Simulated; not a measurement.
**Thickness series of a Mg/GaN/TaN junction**

Aim: the conductance of Mg/GaN/TaN junctions as the barrier thickens. The lower electrode is Mg hcp(0001), the upper one TaN rock salt(111); the barrier is GaN wurtzite(0001) (whole bilayers). In the first transport cell, after relaxation, the nearest pair of electrode and barrier is Mg–N at 2.45 Å, at a slant, at the lower face and Ta–Ga at 2.92 Å, at a slant, at the upper one. All share a net of side 3.19 Å, which strains the lower electrode by +0.0 %, the upper one by +2.1 % and the barrier by -0.9 %, against typed lattice constants near PBE's. The first steps treat the bulk electrodes alone.

Calculated with an electronic-structure code; PBE DFT, plane waves, PAW files, in the first sound run; inputs show where later runs differ.

**1. Set-up**

The structure is hexagonal, space group P6_3/mmc (No. 194). The conventional cell has a = 3.190 Å, b = 3.190 Å, c = 5.190 Å, α = 90.00°, β = 90.00°, γ = 120.00°. Nearest to Mg lie 12 Mg at 3.18 to 3.19 Å.

As a file:

```cif
data_structure
_symmetry_space_group_name_H-M 'P 1'
_symmetry_Int_Tables_number 1
_cell_length_a 3.1900
_cell_length_b 3.1900
_cell_length_c 5.1900
_cell_angle_alpha 90.000
_cell_angle_beta 90.000
_cell_angle_gamma 120.000
_cell_volume 45.74
loop_
_atom_site_label
_atom_site_type_symbol
_atom_site_fract_x
_atom_site_fract_y
_atom_site_fract_z
_atom_site_occupancy
Mg1 Mg 0.00000 0.00000 0.00000 1
Mg2 Mg 0.33333 0.66667 0.50000 1
```

**2. Layer spacing of the electrode, 2 atoms, electrode Mg hcp(0001)**

The electrode is held to the junction's net and relaxed along the normal; its spacing is used for the ideal lead layers.

The input, input.yaml:

```yaml
crystal:
  lattice:
    - [3.19, 0.0, 0.0]
    - [-1.595, 2.7626210381, 0.0]
    - [0.0, 0.0, 5.19]
  atoms:
    - { symbol: Mg, position: [0.0, 0.0, 0.0] }
    - { symbol: Mg, position: [0.3333333333, 0.6666666667, 0.5] }
kpoints:
  mp_grid: { grid: [12, 12, 6] }
scf:
  occupations: { method: fermi_dirac, width: 0.1 }
  max_iter: 150
hamiltonian:
  xc: pbe
relax:
  f_tol: 0.01
  max_steps: 40
  cell: { fix: [a, b, angles] }
```

On the command line:

```console
$ dft run input.yaml --threads 4 --pin off --max-ram 12288MiB --backend cpu --events-out ev --progress --plain --runs-dir out
```

Numbers of over 12 decimals in the logs are rounded to 6 here.

The log of the run:

```text
Engine: dft, aarch64-unknown-linux-gnu
Pseudopotentials: kind: paw
Pseudopotential: Mg, paw, valence charge 10, recommended cutoff 420 eV (normal), Mg.paw
Functional definition: PBE
  parameter kappa = 0.804
  parameter beta = 0.066725
  exchange = pbe_x(kappa = kappa, mu = beta*pi^2/3)
  correlation = pbe_c(beta = beta)
Crystal: 2 atoms, lattice volume = 45.738 Å³
Basis set: ecut = 420 eV, 917 PW (Γ), exchange–correlation on 48×48×72 points (8 copies of the dense FFT grid, shifted against one another)
Bands: 14, of which v1, the nominal top of the filled ones, is band 10 counted from 1 (9 counted from 0)
Symmetry: 24 space group operations
Space group: P63/mmc (ITA 194), of the structure as read, at distance tolerance 3.6e-5 Å
k-points: 76 of 864
Non-local potential: Mg, projectors of the file, l = 0: 3, l = 1: 2, l = 2: 1
PAW form: soft (Blöchl's): semilocal exchange-correlation on the pseudo side does not see the compensation charge
PAW one-centre angular grid: Mg, 110 points (default); XC on 64 Gauss nodes
Initial density: superposition of atomic densities (neutral atoms: chi_scale 0, normalization atom), corrected by the library's trained network
Initial wavefunctions: pseudopotential atomic-orbital guess
Functional: x = pbe(κ = 0.804, μ = 0.219515), c = pbe(β = 0.066725)
SCF iter   1: F=—  HF=-3847.622275 eV  |F-HF|=—  |Δ(HF+E_count)|=         —  Δρ=8.55e-4  dr2=3.88e-4  ethr=1.77e-3  ⟨swp⟩=5.0  Hψ=5339  notcnv=0
preconditioner: auto → none  [metal: Δε(μ)=0.241 eV  Ē_g=6.924 eV  σ=0.100 eV  W_gap=0.45  n_scr=8 (ndim 8)  ℏωp=11.0 eV  f_vac=0.000  D(μ)=0.83/eV (n_scr^D=2)  sad-step TF]
SCF iter   2: F=—  HF=-3847.621894 eV  |F-HF|=—  |Δ(HF+E_count)|=   3.81e-4  Δρ=5.59e-4  dr2=1.67e-4  ethr=1.94e-6  ⟨swp⟩=2.1  Hψ=2242  notcnv=0
SCF iter   3: F=—  HF=-3847.621909 eV  |F-HF|=—  |Δ(HF+E_count)|=   1.49e-5  Δρ=2.51e-4  dr2=1.46e-5  ethr=8.37e-7  ⟨swp⟩=2.0  Hψ=1833  notcnv=0
SCF iter   4: F=—  HF=-3847.621915 eV  |F-HF|=—  |Δ(HF+E_count)|=   6.26e-6  Δρ=9.67e-5  dr2=2.01e-6  ethr=7.31e-8  ⟨swp⟩=2.1  Hψ=1721  notcnv=0
iter 5 did not close the SCF: its close was put off for the readings that it lacked (scf_convergence_deferred on its scf_iter line)
SCF iter   5: F=-3847.621914 eV  HF=-3847.621914 eV  |F-HF|=4.10e-9  |Δ(HF+E_count)|=   1.80e-6  Δρ=6.18e-6  dr2=6.70e-9  ethr=1.01e-8  ⟨swp⟩=2.0  Hψ=1719  notcnv=0
SCF iter   6: F=-3847.621914 eV  HF=-3847.621914 eV  |F-HF|=3.53e-9  |Δ(HF+E_count)|=   8.26e-9  Δρ=3.66e-6  dr2=2.66e-9  ethr=3.35e-11  ⟨swp⟩=1.9  Hψ=3378  notcnv=0
SCF 1 converged in 6 iterations: F = -3847.621914 eV  dr2 = 2.66e-9
  greatest PAW one-centre occupation: 1.000 electrons in one spin orbital (limit 2), on the Mg atom at site 1 (counted from 0), in its partial waves of l = 0
relax step   1: F+E_penalty+E_count = -3847.62191366 eV  Δ(F+E_penalty+E_count) = +0.000e0 eV  max|allowed force component| = 4.163e-17 eV/Å  Δτ_max = 0.0000 Å  P = +0.157 GPa  Ω = 45.738 Å³  fix = [a, b, alpha, beta, gamma]  reactions: a +0.393, b +0.393 GPa  (6 SCF iters, dr2 threshold 1.00e-7 eV, accepted)
Crystal: 2 atoms, lattice volume = 45.603 Å³
Initial density: handed on by an earlier stage of this run
Initial wavefunctions: those handed on with the density
iter 1 solved again at ethr=5.96e-9 eV; its pass at ethr=3.10e-3 eV (dr2=1.19e-6 eV) is discarded
SCF iter   1: F=—  HF=-3847.622071 eV  |F-HF|=—  |Δ(HF+E_count)|=         —  Δρ=4.46e-5  dr2=1.19e-6  ethr=5.96e-9  ⟨swp⟩=3.0  Hψ=8007  notcnv=0
preconditioner: auto → none  [metal: Δε(μ)=0.247 eV  Ē_g=6.935 eV  σ=0.100 eV  W_gap=0.46  n_scr=8 (ndim 8)  ℏωp=11.0 eV  f_vac=0.000  D(μ)=0.82/eV (n_scr^D=2)]
SCF iter   2: F=—  HF=-3847.622083 eV  |F-HF|=—  |Δ(HF+E_count)|=   1.21e-5  Δρ=2.05e-5  dr2=2.44e-7  ethr=5.94e-9  ⟨swp⟩=1.1  Hψ=1068  notcnv=0
SCF iter   3: F=-3847.622083 eV  HF=-3847.622083 eV  |F-HF|=9.09e-12  |Δ(HF+E_count)|=   2.27e-7  Δρ=1.05e-6  dr2=5.07e-10  ethr=1.00e-9  ⟨swp⟩=4.0  Hψ=3079  notcnv=0
SCF 2 converged in 3 iterations: F = -3847.622083 eV  dr2 = 5.07e-10
relax step   2: F+E_penalty+E_count = -3847.62208321 eV  Δ(F+E_penalty+E_count) = -1.696e-4 eV  max|allowed force component| = 7.401e-17 eV/Å  Δτ_max = 0.0000 Å  P = +0.265 GPa  Ω = 45.603 Å³  energy of the carried Pulay correction = +2.702e-6 eV  fix = [a, b, alpha, beta, gamma]  reactions: a +0.437, b +0.437 GPa  (3 SCF iters, dr2 threshold 2.00e-7 eV, accepted)
Crystal: 2 atoms, lattice volume = 45.558 Å³
iter 1 solved again at ethr=6.69e-10 eV; its pass at ethr=3.10e-3 eV (dr2=1.34e-7 eV) is discarded
SCF iter   1: F=—  HF=-3847.622084 eV  |F-HF|=—  |Δ(HF+E_count)|=         —  Δρ=1.48e-5  dr2=1.28e-7  ethr=6.69e-10  ⟨swp⟩=3.1  Hψ=8040  notcnv=0
preconditioner: auto → none  [metal: Δε(μ)=0.248 eV  Ē_g=6.938 eV  σ=0.100 eV  W_gap=0.47  n_scr=8 (ndim 8)  ℏωp=11.0 eV  f_vac=0.000  D(μ)=0.82/eV (n_scr^D=2)]
SCF iter   2: F=—  HF=-3847.622095 eV  |F-HF|=—  |Δ(HF+E_count)|=   1.12e-5  Δρ=6.93e-6  dr2=2.79e-8  ethr=6.41e-10  ⟨swp⟩=2.4  Hψ=1726  notcnv=0
SCF iter   3: F=-3847.622095 eV  HF=-3847.622095 eV  |F-HF|=7.73e-12  |Δ(HF+E_count)|=   2.64e-8  Δρ=6.37e-7  dr2=1.63e-10  ethr=7.70e-11  ⟨swp⟩=4.0  Hψ=3092  notcnv=0
SCF 3 converged in 3 iterations: F = -3847.622095 eV  dr2 = 1.63e-10
relax step   3: F+E_penalty+E_count = -3847.62209503 eV  Δ(F+E_penalty+E_count) = -1.182e-5 eV  max|allowed force component| = 3.701e-17 eV/Å  Δτ_max = 0.0000 Å  P = +0.302 GPa  Ω = 45.558 Å³  energy of the carried Pulay correction = +3.596e-6 eV  fix = [a, b, alpha, beta, gamma]  reactions: a +0.452, b +0.452 GPa  (3 SCF iters, dr2 threshold 1.54e-8 eV, accepted)
Initial wavefunctions: pseudopotential atomic-orbital guess (no wavefunctions were taken with the density)
iter 1 solved again at ethr=2.49e-8 eV; its pass at ethr=3.10e-3 eV (dr2=4.97e-6 eV) is discarded
SCF iter   1: F=—  HF=-3847.622081 eV  |F-HF|=—  |Δ(HF+E_count)|=         —  Δρ=1.51e-6  dr2=6.79e-10  ethr=2.49e-8  ⟨swp⟩=3.6  Hψ=8493  notcnv=0
SCF iter   2: F=—  HF=-3847.622091 eV  |F-HF|=—  |Δ(HF+E_count)|=   1.05e-5  Δρ=8.03e-7  dr2=5.11e-11  ethr=3.39e-12  ⟨swp⟩=3.0  Hψ=2216  notcnv=0
SCF iter   3: F=-3847.622091 eV  HF=-3847.622091 eV  |F-HF|=3.27e-11  |Δ(HF+E_count)|=  5.23e-11  Δρ=4.24e-7  dr2=1.35e-11  ethr=1.00e-12  ⟨swp⟩=5.0  Hψ=3871  notcnv=0
SCF 4 converged in 3 iterations: F = -3847.622091 eV  dr2 = 1.35e-11
relax step   4: F+E_penalty+E_count = -3847.62209136 eV  Δ(F+E_penalty+E_count) = +3.668e-6 eV  max|allowed force component| = 3.932e-17 eV/Å  Δτ_max = 0.0000 Å  P = +0.302 GPa  Ω = 45.558 Å³  fix = [a, b, alpha, beta, gamma]  reactions: a +0.452, b +0.452 GPa  stress off target by 3.12e-4 GPa on what of the cell is left free  SCF on the basis re-selected at this cell (its energy is not comparable with the rows above)  (3 SCF iters)
basis re-selected at this cell: Δ(F+E_penalty+E_count) = +3.668e-6 eV, ΔP = +0.000 GPa vs the last step (what re-selecting the basis moved, of the pressure what is left beyond the Pulay correction that the steps carried, after the strain that the cell walked since its last selection, with what the two solves' SCF thresholds leave and, on support functions, any second-order correction that the steps lacked; it is no m [...]
SCF converged after 3 iterations
Free energy (F): -3847.622091 eV
Harris-Foulkes:  -3847.622091 eV  (|F-HF|=3.27e-11)
Internal energy: -3847.595508 eV  (E = F + TS)
E sigma→0 (E₀):  -3847.608800 eV
Entropy (-TS):   -0.026583 eV (-13.292 meV/atom)
Fermi energy:    5.688279 eV
--- Per-component energies (eV) ---
  E_band       = -713.488740
  E_kinetic    = 149.768020
  E_local      = -3234.718011  (includes V_loc(G=0)·N_el)
  E_nonlocal   = 191.377418
  E_hartree    = 1154.964548
  E_xc         = -56.886362
  E_vxc        = -73.387316  (∫ρ·V_xc dr)
  E_paw        = -585.007494  (= ΣΔE_a)
  E_vpaw       = -56.457896  (= ΣTr[D̂ρ^β])
  E_aug_tail   = -0.000006  (compensation charges beyond the density's cutoff)
  E_ewald      = -1467.093621
  E_smearing   = -0.026583  (= −TS)
  E_closure    = 0.000000  (closes the sum)
  Σ components = -3847.622091   (vs F -3847.622091, Δ=0.00e0)
--- Forces (eV/Å), atoms counted from 1 ---
  atom   1  Mg     0.00000000     0.00000000     0.00000000
  atom   2  Mg     0.00000000    -0.00000000     0.00000000
  max |Σ_I F_I| component: 4.63e-18 eV/Å
--- Stress (GPa, compression-positive) ---
        0.452490       0.000000       0.000000
        0.000000       0.452490       0.000000
        0.000000       0.000000       0.000312
  P = ⅓ Tr σ = 0.3018 GPa (3.018 kbar)
--- Relaxed structure (3 steps of the walk, 3 accepted, 1 SCFs on fresh bases) ---
  F+E_penalty+E_count = -3847.62209136 eV   max|allowed force component| = 3.932e-17 eV/Å   (the final SCF, on the basis selected at the relaxed cell)
  cell:  # Å, volume = 45.5579 Å³
    - [3.190000, 0, 0.0]
    - [-1.595000, 2.762621, 0.0]
    - [0.0, 0.0, 5.169541]
  atoms:
    - { symbol: Mg, position: [9.251858539620023e-18, -5.08852219630634e-17, 0.0] }
    - { symbol: Mg, position: [0.333333, 0.666667, 0.5] }
```

Elapsed: 2 s, on 4 threads of Arm Neoverse V2, shared host; peak memory 0.32 GiB; 5.7 s of CPU time.

The steps of the relaxation:

| step | energy less that of the first step (eV) | largest force component (eV/Å) | pressure (GPa) | volume (Å³) |
| --- | --- | --- | --- | --- |
| 1 | 0.0000 | 0.0000 | 0.16 | 45.74 |
| 2 | -0.0002 | 0.0000 | 0.27 | 45.60 |
| 3 | -0.0002 | 0.0000 | 0.30 | 45.56 |
| 4* | -0.0002 | 0.0000 | 0.30 | 45.56 |

Relaxation steps marked * repeat the geometry before them on a plane-wave basis chosen anew for their cell, so energy and pressure can jump there.

The run keeps the 24 symmetry operations that it works with, so distortions that break them were not tested.

| conventional cell, symmetrised | before | after | change |
| --- | --- | --- | --- |
| a (Å) | 3.190 | 3.190 | +0.0 % |
| b (Å) | 3.190 | 3.190 | +0.0 % |
| c (Å) | 5.190 | 5.170 | -0.4 % |
| volume (Å³/atom) | 22.87 | 22.78 | -0.4 % |

The relaxed structure:

```xyz
2
Lattice="3.1900 0.0000 0.0000 -1.5950 2.7626 0.0000 0.0000 0.0000 5.1695" Properties=species:S:1:pos:R:3 pbc="T T T"
Mg    0.0000    0.0000    0.0000
Mg    0.0000    1.8417    2.5848
```

This step gave:

```
free energy  : -3847.6221 eV
Fermi energy : 5.688 eV
pressure     : 0.3018 GPa
```

The cell shrank by 0.4 % in volume.

**3. Layer spacing of the electrode, 6 atoms, electrode TaN rock salt(111)**

System of this step: TaN. Symmetry: R-3m, No. 166, trigonal system. Conventional cell: a = 3.190 Å, b = 3.190 Å, c = 7.545 Å, α = 90.00°, β = 90.00°, γ = 120.00°. Ta has 6 N at 2.23 Å nearest. Nearest to N lie 6 Ta at 2.23 Å. Farther neighbours and most contacts between anions are not listed.

The electrode is held to the junction's net and relaxed along the normal; its spacing is used for the ideal lead layers.

input.yaml, the sections that differ from step 2:

```yaml
crystal:
  lattice:
    - [3.19, 0.0, 0.0]
    - [-1.595, 2.7626210381, 0.0]
    - [0.0, 0.0, 7.5449191724]
  atoms:
    - { symbol: Ta, position: [0.0, 0.0, 0.0] }
    - { symbol: "N", position: [0.3333333333, 0.6666666667, 0.1666666667] }
    - { symbol: Ta, position: [0.6666666667, 0.3333333333, 0.3333333333] }
    - { symbol: "N", position: [0.0, 0.0, 0.5] }
    - { symbol: Ta, position: [0.3333333333, 0.6666666667, 0.6666666667] }
    - { symbol: "N", position: [0.6666666667, 0.3333333333, 0.8333333333] }
kpoints:
  mp_grid: { grid: [12, 12, 4] }
# scf, hamiltonian, relax: as in step 2
```

The log of the run:

```text
[...]
Crystal: 6 atoms, lattice volume = 66.492 Å³
Basis set: ecut = 420 eV, 1321 PW (Γ), exchange–correlation on 48×48×108 points (8 copies of the dense FFT grid, shifted against one another)
Bands: 33, of which v1, the nominal top of the filled ones, is band 27 counted from 1 (26 counted from 0)
Symmetry: 36 space group operations
[...]
k-points: 69 of 576
[...]
SCF iter   1: F=—  HF=-30953.727736 eV  |F-HF|=—  |Δ(HF+E_count)|=         —  Δρ=1.97e-3  dr2=8.85e-4  ethr=1.77e-3  ⟨swp⟩=5.5  Hψ=20043  notcnv=0  defer=14
automatic band count: the SCF goes on with 39 bands, as 33 were too few: the levels above may hold too much charge
[...]
SCF iter   2: F=—  HF=-30953.727713 eV  |F-HF|=—  |Δ(HF+E_count)|=   2.33e-5  Δρ=1.19e-3  dr2=3.84e-4  ethr=1.64e-6  ⟨swp⟩=2.0  Hψ=5113  notcnv=0  defer=13
[...]
SCF iter   6: F=-30953.728085 eV  HF=-30953.728085 eV  |F-HF|=4.18e-10  |Δ(HF+E_count)|=   2.33e-8  Δρ=1.80e-6  dr2=9.65e-10  ethr=7.52e-11  ⟨swp⟩=2.0  Hψ=8221  notcnv=0
SCF 1 converged in 6 iterations: F = -30953.728085 eV  dr2 = 9.65e-10
[...]
relax step   1: F+E_penalty+E_count = -30953.72808473 eV  Δ(F+E_penalty+E_count) = +0.000e0 eV  max|allowed force component| = 4.343e-27 eV/Å  Δτ_max = 0.0000 Å  P = -8.616 GPa  Ω = 66.492 Å³  fix = [a, b, alpha, beta, gamma]  reactions: a -10.155, b -10.155 GPa  (6 SCF iters, dr2 threshold 1.00e-7 eV, accepted)
Crystal: 6 atoms, lattice volume = 65.099 Å³
Bands: 39, of which v1, the nominal top of the filled ones, is band 27 counted from 1 (26 counted from 0)
[...]
SCF iter   6: F=-30953.740732 eV  HF=-30953.740732 eV  |F-HF|=7.06e-10  |Δ(HF+E_count)|=   4.57e-9  Δρ=1.40e-6  dr2=1.32e-9  ethr=6.82e-11  ⟨swp⟩=1.9  Hψ=7690  notcnv=0
SCF 2 converged in 6 iterations: F = -30953.740732 eV  dr2 = 1.32e-9
relax step   2: F+E_penalty+E_count = -30953.74073241 eV  Δ(F+E_penalty+E_count) = -1.265e-2 eV  max|allowed force component| = 8.975e-27 eV/Å  Δτ_max = 0.0000 Å  P = -1.960 GPa  Ω = 65.099 Å³  energy of the carried Pulay correction = +4.189e-3 eV  fix = [a, b, alpha, beta, gamma]  reactions: a -4.809, b -4.809 GPa  (6 SCF iters, dr2 threshold 6.00e-7 eV, accepted)
Crystal: 6 atoms, lattice volume = 65.660 Å³
[...]
SCF iter   6: F=-30953.745360 eV  HF=-30953.745360 eV  |F-HF|=2.18e-11  |Δ(HF+E_count)|=   1.83e-9  Δρ=5.03e-7  dr2=1.32e-10  ethr=1.60e-11  ⟨swp⟩=1.3  Hψ=6962  notcnv=0
SCF 3 converged in 6 iterations: F = -30953.745360 eV  dr2 = 1.32e-10
relax step   3: F+E_penalty+E_count = -30953.74535965 eV  Δ(F+E_penalty+E_count) = -4.627e-3 eV  max|allowed force component| = 3.500e-27 eV/Å  Δτ_max = 0.0000 Å  P = -4.739 GPa  Ω = 65.660 Å³  energy of the carried Pulay correction = +2.490e-3 eV  fix = [a, b, alpha, beta, gamma]  reactions: a -7.056, b -7.056 GPa  (6 SCF iters, dr2 threshold 6.00e-7 eV, accepted)
[...]
relax step   4: F+E_penalty+E_count = -30953.74541138 eV  Δ(F+E_penalty+E_count) = -5.173e-5 eV  max|allowed force component| = 2.446e-27 eV/Å  Δτ_max = 0.0000 Å  P = -4.664 GPa  Ω = 65.645 Å³  energy of the carried Pulay correction = +2.536e-3 eV  fix = [a, b, alpha, beta, gamma]  reactions: a -6.996, b -6.996 GPa  (6 SCF iters, dr2 threshold 2.80e-8 eV, accepted)
[...]
relax step   5: F+E_penalty+E_count = -30953.74312004 eV  Δ(F+E_penalty+E_count) = +2.291e-3 eV  max|allowed force component| = 5.605e-26 eV/Å  Δτ_max = 0.0000 Å  P = -4.720 GPa  Ω = 65.645 Å³  fix = [a, b, alpha, beta, gamma]  reactions: a -7.028, b -7.028 GPa  stress off target by 1.06e-1 GPa on what of the cell is left free  SCF on the basis re-selected at this cell (its energy is not comparable with the rows above)  (8 SCF iters)
[...]
relax step   6: F+E_penalty+E_count = -30953.74317267 eV  Δ(F+E_penalty+E_count) = -5.263e-5 eV  max|allowed force component| = 5.162e-26 eV/Å  Δτ_max = 0.0000 Å  P = -4.645 GPa  Ω = 65.629 Å³  energy of the carried Pulay correction = +4.744e-5 eV  fix = [a, b, alpha, beta, gamma]  reactions: a -6.967, b -6.967 GPa  (6 SCF iters, dr2 threshold 2.80e-8 eV, accepted)
[...]
SCF iter   1: F=—  HF=-30953.743113 eV  |F-HF|=—  |Δ(HF+E_count)|=         —  Δρ=1.85e-6  dr2=3.01e-10  ethr=4.18e-8  ⟨swp⟩=3.1  Hψ=17612  notcnv=0
eigensolver tolerance schedule: the retry pair's looser diagonalisation over-reported the residual by 75168.00 of it (diagonalisation noise at an unbounded share of the residual, at the tolerance the schedule requests for it); recorded, not acted on — ethr = c·dr2/N_el stays at c = 1.0e-1
SCF iter   2: F=—  HF=-30953.743115 eV  |F-HF|=—  |Δ(HF+E_count)|=   2.49e-6  Δρ=1.05e-6  dr2=1.20e-10  ethr=1.00e-12  ⟨swp⟩=3.4  Hψ=6572  notcnv=0
[...]
SCF iter   7: F=-30953.743115 eV  HF=-30953.743115 eV  |F-HF|=7.28e-12  |Δ(HF+E_count)|=  1.46e-11  Δρ=1.74e-9  dr2=1.64e-15  ethr=1.00e-12  ⟨swp⟩=1.5  Hψ=5715  notcnv=0
SCF 7 converged in 7 iterations: F = -30953.743115 eV  dr2 = 1.64e-15
relax step   7: F+E_penalty+E_count = -30953.74311546 eV  Δ(F+E_penalty+E_count) = +5.721e-5 eV  max|allowed force component| = 5.769e-26 eV/Å  Δτ_max = 0.0000 Å  P = -4.645 GPa  Ω = 65.629 Å³  fix = [a, b, alpha, beta, gamma]  reactions: a -6.967, b -6.967 GPa  stress off target by 1.88e-3 GPa on what of the cell is left free  SCF on the basis re-selected at this cell (its energy is not comparable with the rows above)  (7 SCF iters)
[...]
SCF converged after 7 iterations
Free energy (F): -30953.743115 eV
[...]
Internal energy: -30953.658683 eV  (E = F + TS)
E sigma→0 (E₀):  -30953.700899 eV
Entropy (-TS):   -0.084433 eV (-14.072 meV/atom)
Fermi energy:    21.038171 eV
[...]
--- Stress (GPa, compression-positive) ---
       -6.967171       0.000000      -0.000000
        0.000000      -6.967171      -0.000000
       -0.000000       0.000000      -0.001877
  P = ⅓ Tr σ = -4.6454 GPa (-46.454 kbar)
--- Relaxed structure (5 steps of the walk, 5 accepted, 2 SCFs on fresh bases) ---
[...]
cell:  # Å, volume = 65.6293 Å³
    - [3.190000, 0, 0]
    - [-1.595000, 2.762621, 0]
    - [0, 0, 7.447072]
  atoms:
    - { symbol: Ta, position: [0, 0, 0] }
    - { symbol: N, position: [0.333333, 0.666667, 0.166667] }
    - { symbol: Ta, position: [0.666667, 0.333333, 0.333333] }
    - { symbol: N, position: [0, 0, 0.5] }
    - { symbol: Ta, position: [0.333333, 0.666667, 0.666667] }
    - { symbol: N, position: [0.666667, 0.333333, 0.833333] }
```

The job ended after 11 s (4 threads; peak memory 0.47 GiB).

Relaxation path:

| step | energy less that of the first step (eV) | largest force component (eV/Å) | pressure (GPa) | volume (Å³) |
| --- | --- | --- | --- | --- |
| 1 | 0.0000 | 0.0000 | -8.62 | 66.49 |
| 2 | -0.0126 | 0.0000 | -1.96 | 65.10 |
| 3 | -0.0173 | 0.0000 | -4.74 | 65.66 |
| 4 | -0.0173 | 0.0000 | -4.66 | 65.64 |
| 5* | -0.0150 | 0.0000 | -4.72 | 65.64 |
| 6 | -0.0151 | 0.0000 | -4.64 | 65.63 |
| 7* | -0.0150 | 0.0000 | -4.65 | 65.63 |

Relaxation steps marked * repeat the geometry before them on a plane-wave basis chosen anew for their cell, so energy and pressure can jump there.

Forces are held to the 36 operations that the run works with; a distortion that breaks them can't arise in this run.

| conventional cell, symmetrised | before | after | change |
| --- | --- | --- | --- |
| a (Å) | 3.190 | 3.190 | +0.0 % |
| b (Å) | 3.190 | 3.190 | +0.0 % |
| c (Å) | 7.545 | 7.447 | -1.3 % |
| volume (Å³/atom) | 11.08 | 10.94 | -1.3 % |

Final coordinates:

```xyz
6
Lattice="3.1900 0.0000 0.0000 -1.5950 2.7626 0.0000 0.0000 0.0000 7.4471" Properties=species:S:1:pos:R:3 pbc="T T T"
Ta    0.0000    0.0000    0.0000
N     0.0000    1.8417    1.2412
Ta    1.5950    0.9209    2.4824
N     0.0000    0.0000    3.7235
Ta    0.0000    1.8417    4.9647
N     1.5950    0.9209    6.2059
```

Numbers from this step:

```
free energy  : -30953.7431 eV
Fermi energy : 21.04 eV
pressure     : -4.645 GPa
```

(Part 1 of 6 ends here.)

[Logs are printed without paths, hosts, clocks, repeated set-up lines and the standing remarks that a program may print on its own settings, such as how far it seeks lower states.]

[Hosts, paths, dates, database ids (printed as entryN), source tags and the programs' standing remarks are cut or masked in the printed files.]
